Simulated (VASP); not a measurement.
**MgTe: single point with r2SCAN**

MgTe:

```
Mg Te
1.0
    -0.10890    2.86650    2.86650
     2.86650   -0.10890    2.86650
     2.86650    2.86650   -0.10890
Mg Te
1 1
Direct
  0.00000 0.00000 0.00000
  0.50000 0.50000 0.50000
```

The cell was built by a generator and needn't be a form met in nature.

The cell isn't the ideal one: shear_111 strain -5.5%.

```
Program                : VASP 6.6.1
Task                   : single point
Functional             : r2SCAN
Potentials or basis    : VASP PAW PBE potentials, release 64 (Mg, Te)
Cutoff                 : 520 eV
k mesh                 : 8 × 8 × 8
Occupations            : fermi-dirac, width 0.02 eV
Spin                   : no spin polarisation
Dipole correction      : no
Further INCAR settings : ALGO = Normal; EDIFF = 1e-06; NBANDS = 11
```

The pressure is 3.0 GPa and the band gap on the k mesh is 0.57 eV, indirect (least direct gap 2.72 eV).

Stress tensor (GPa, compression positive):
```
3.01 1.31 1.31
1.31 3.01 1.31
1.31 1.31 3.01
```

Levels at points of the mesh, in eV from the valence-band top:
| k point | band 2 | band 3 | band 4 | band 5 | band 6 | band 7 |
| --- | --- | --- | --- | --- | --- | --- |
| (0.00, 0.00, 0.00) | -0.58 | -0.58 | 0.00 | 2.98 | 5.79 | 5.79 |
| (0.50, 0.00, 0.00) | -5.67 | -1.03 | -0.75 | 3.55 | 4.48 | 4.97 |
| (0.50, 0.50, 0.00) | -4.88 | -2.65 | -2.14 | 0.57 | 3.04 | 10.78 |
| (0.50, 0.50, 0.50) | -5.45 | -1.27 | -1.27 | 3.07 | 4.17 | 4.17 |

Wall time 4.7 min on 1 thread of AMD EPYC 7571 (shared host), peak memory 0.16 GiB.

Caveat: the PAW data sets were made with another functional, which shifts forces and pressure a little; spin-orbit coupling is left out, which moves the levels of the heavy elements. A k mesh can miss the band edges.
